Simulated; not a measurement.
The calculation used an electronic-structure code, DFT PBE, scalar-relativistic, plane waves, PAW. All cells share a 420 eV cutoff and Γ-centred k meshes spaced about 0.3 Å⁻¹ or finer (0.25 for metals, 2π included). No spin polarisation.

These are static total energies at zero pressure.

Two forms of In₂Ge₂O₃ were relaxed alike.

A.

```
CELL_PARAMETERS angstrom
5.22599 0.00000 0.00000
-2.61299 4.52584 0.00000
0.00000 0.00000 7.87517
ATOMIC_POSITIONS crystal
In 0.00000 0.00000 0.26738
In 0.00000 0.00000 0.73262
Ge 0.33333 0.66667 0.61314
Ge 0.66667 0.33333 0.38686
O 0.65437 0.00000 0.50000
O 0.00000 0.65437 0.50000
O 0.34563 0.34563 0.50000
```

B.

```
CELL_PARAMETERS angstrom
2.89185 1.66961 4.86241
-2.89185 1.66961 4.86241
0.00000 -3.33922 4.86241
ATOMIC_POSITIONS crystal
In 0.50000 0.50000 0.50000
In 0.00000 0.00000 0.00000
Ge 0.26840 0.26840 0.26840
Ge 0.73160 0.73160 0.73160
O 0.00000 0.50000 0.50000
O 0.50000 0.00000 0.50000
O 0.50000 0.50000 0.00000
```

Question: Which form is favoured at zero pressure, and by what margin per atom?

Answer: A is lower, by 99 meV/atom. A has space group P321 (No. 150), 26.6 Å³/atom and a gap of 1.44 eV on its mesh; B has space group R-3m (No. 166), 20.1 Å³/atom and a gap of 0.88 eV. Counting O atoms around Ge and In (those within 1.25 times the shortest such distance or 1.15 times the sum of covalent radii, 1.27 where that leaves under three; the shortest distance is added where it exceeds 1.18 times the sum of covalent radii), A has In 3 from 2.6 Å, Ge 3 and B has In 6 from 2.9 Å, Ge 3. Both come from trial cells of a structure search.

No dispersion correction is applied, so the spacing and binding between layers, chains or molecules are poorly described (P321), and this can change margins and order among such cells. Kohn–Sham gaps at this level usually fall short of measured ones. With atoms moved at random, B went lower on a coarse mesh, which no converged run confirmed. With atoms moved at random, A came back.

Wall-clock times, where recorded: PBE cell relaxation (2 runs, 7 atoms), 23 to 58 s each on one thread; PBE phonon run, 4.2 min on 3 threads. They ran on AMD EPYC 9R45 (Zen 5). Launch command of the longest: `dft run input.yaml --threads 3 --pin off --max-ram 7680MiB --backend cpu --events-out ev --progress --plain --runs-dir out`. Each time covers all that its run computed. The hosts were shared with other jobs. The program was a development build.
